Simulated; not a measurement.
## MgCd₂S₃ under compression: one row to predict

The cell was found from a proposed guess, not taken from experiment.

These are results of DFT PBE, scalar-relativistic, plane waves, PAW, not measurements. The final run on the 12-atom cell used 420 eV, a Γ-centred 6×6×4 mesh, 0.02 eV smearing and no spin polarisation.

```
Mg Cd S
1.0
     6.21259   -3.58608    0.00000
     6.21259    3.58608    0.00000
     0.00000    0.00000    6.73068
Mg Cd S
2 4 6
Direct
  0.16446 0.83554 0.00048
  0.83554 0.16446 0.50048
  0.50363 0.16604 0.00123
  0.49637 0.83396 0.50123
  0.83396 0.49637 0.00123
  0.16604 0.50363 0.50123
  0.50918 0.16715 0.61933
  0.49082 0.83285 0.11933
  0.15598 0.84402 0.63340
  0.84402 0.15598 0.13340
  0.83285 0.49082 0.61933
  0.16715 0.50918 0.11933
```

The cell was set to several volumes, with shape and atoms relaxed at each where symmetry leaves them free. Pressure is positive in compression, and energies count from the lowest row.

| row | V (Å³/atom) | P (GPa) | ΔE (meV/atom) | gap on mesh (eV) |
| --- | --- | --- | --- | --- |
| 1 | 21.993 | 9.11 | 76.2 | 2.22 |
| 2 | 22.743 | 6.25 | 40.4 | 2.12 |
| 3 | 23.492 | ? | ? | ? |
| 4 | 24.242 | 1.77 | 4.1 | 1.93 |
| 5 | 24.992 | 0.01 | 0.0 | 1.83 |
| 6 | 25.742 | -1.48 | 3.5 | 1.74 |
| 7 | 26.491 | -2.75 | 13.5 | 1.65 |
| 8 | 27.491 | -4.15 | 35.2 | 1.54 |

Task: Find B = −V·ΔP/ΔV from rows 4 and 6 and from rows 1 and 2, and from the two its slope B′ and its value B0 at zero pressure.

Result: Rows 4 and 6 give −(24.242 + 25.742)/2 × (-1.48 − (1.77))/(25.742 − 24.242) = 54.1 GPa at a mean pressure of 0.15 GPa. Rows 1 and 2 give −(21.993 + 22.743)/2 × (6.25 − (9.11))/(22.743 − 21.993) = 85.3 GPa at a mean pressure of 7.68 GPa. So B′ = (85.3 − 54.1)/(7.68 − (0.15)) = 4.14 and B0 = 54.1 − 4.14 × (0.15) = 53.5 GPa. A third-order Birch–Murnaghan fit to all the energies gives B0 = 53.8 GPa and B′ = 4.4.

Task: Estimate the pressure and energy of row 3.

Result: From row 5, V0 = 24.992 × (1 + (0.01)/53.5) = 24.997 Å³/atom. Murnaghan's form P = (B0/B′)·[(V0/V)^B′ − 1] gives (53.5/4.14) × [(24.997/23.492)^4.14 − 1] = 3.79 GPa; the computed pressure is 3.83 GPa, so the estimate is off by -0.04 GPa. The work of compression from row 4, with the mean of the two pressures, gives ΔE = 4.1 + (3.79 + 1.77)/2 × (24.242 − 23.492)/160.2 × 1000 = 17.1 meV/atom (1 eV/Å³ = 160.2 GPa); the computed value is 17.0 meV/atom.

Task: Fit the gap against pressure through the other rows and estimate it at the computed pressure of row 3.

Result: Over the 7 rows the mean pressure is 1.2514 GPa and the mean gap is 1.861 eV. The sums of products of deviations are S_xx = 141.2 and S_xy = 7.099, so the slope is 7.099/141.2 = 0.05028 (r = 0.99, rms misfit 0.03 eV). At 3.83 GPa the line gives 1.861 + (0.05028) × (3.83 − 1.2514) = 1.99 eV. The computed value is 2.02 eV, so the line is off by -0.03 eV, less than the largest miss among the fitted rows (0.05 eV).

Kohn–Sham gaps at this level usually fall short of measured ones. All volumes keep the k mesh of the relaxed cell. A later test with randomly moved atoms came back to the same energy, though modes that don't fit the test's cell weren't probed.

Wall time of the runs with 12 atoms in the input, where recorded: PBE cell relaxation (2 runs), 33 s to 8.2 min each; PBE fixed-volume relaxation (7 runs), 4.8 to 8.2 min each. They ran on one thread of AMD EPYC (Zen 3). Launch command: `dft run input.yaml --threads 1 --pin off --max-ram 2560MiB --backend cpu --events-out ev --progress --plain --runs-dir out`. This isn't a like-for-like benchmark. The hosts were shared, so the times are rough. The program was a development build.
